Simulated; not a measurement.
Method: DFT PBE, scalar-relativistic, plane waves, PAW. All cells share a 420 eV cutoff and Γ-centred k meshes spaced at most about 0.3 Å⁻¹ (about 0.25 or finer for metals, 2π included). No spin polarisation.

These are static total energies at zero pressure.

Compare these two cells of SbO5, each relaxed at this level.

A.

Space group P-6m2 (No. 187). a = 3.311 Å, b = 3.311 Å, c = 10.601 Å, α = 90.00°, β = 90.00°, γ = 120.00°
```tsv
atom	site	symmetry	x	y	z
Sb	1a	-6m2	0.0000	0.0000	0.0000
O	2i	3m.	0.6667	0.3333	0.8861
O	2g	3m.	0.0000	0.0000	0.5612
O	1f	-6m2	0.6667	0.3333	0.5000
```

B.

Space group P6/mmm (No. 191). a = 3.765 Å, b = 3.765 Å, c = 5.853 Å, α = 90.00°, β = 90.00°, γ = 120.00°
| atom | site | symmetry | x | y | z |
| --- | --- | --- | --- | --- | --- |
| Sb | 1a | 6/mmm | 0.0000 | 0.0000 | 0.0000 |
| O | 3g | mmm | 0.0000 | 0.5000 | 0.5000 |
| O | 2c | -6m2 | 0.3333 | 0.6667 | 0.0000 |

Question: Which would you expect to be lower, and how large is the difference?

Answer: A is lower, by 249 meV/atom. A has space group P-6m2 (No. 187), 16.8 Å³/atom and no gap on its mesh; B has space group P6/mmm (No. 191), 12.0 Å³/atom and no gap. A holds O–O pairs (shortest 1.30 Å, as in superoxide); in B the shortest O–O distance is 1.88 Å. Even the lower one lies +0.57 eV/atom against the reference forms of the elements (uncorrected), so neither is stable at this level. In A, around Sb lie 6 O at 2.26 Å; O on a site of symmetry 3m is surrounded by 3 Sb at 2.26 Å and 1 O at 2.41 Å; around O on a second site of symmetry 3m lie 1 O at 1.30 Å and 3 O at 2.02 Å; 1 more site not described. In B, Sb is surrounded by 6 O at 2.17 Å; O on a site of symmetry mmm has 4 O at 1.88 Å (long contacts); O on a site of symmetry -6m2 is surrounded by 3 Sb at 2.17 Å and 3 O at 2.17 Å. Both come from invented guesses. The lowest form computed isn't among them: it has space group P6/mmm (No. 191), 12.6 Å³/atom and lies 0.44 eV/atom below the best shown.

No dispersion correction is applied, so the spacing and binding between layers, chains or molecules are poorly described (P-6m2, P6/mmm), and this can change margins and order among such cells. These runs have no spin–orbit coupling, which can matter for Sb. In P-6m2, P6/mmm an odd number of electrons in the primitive cell allows no gap without spin; a larger cell or a magnetic state could open one. A magnetic state wasn't ruled out in cells without spin, among them P-6m2, P6/mmm. Cells relaxed within their symmetry can be saddle points. Some candidate types were left out of the draw beforehand, so a known form may be missing.
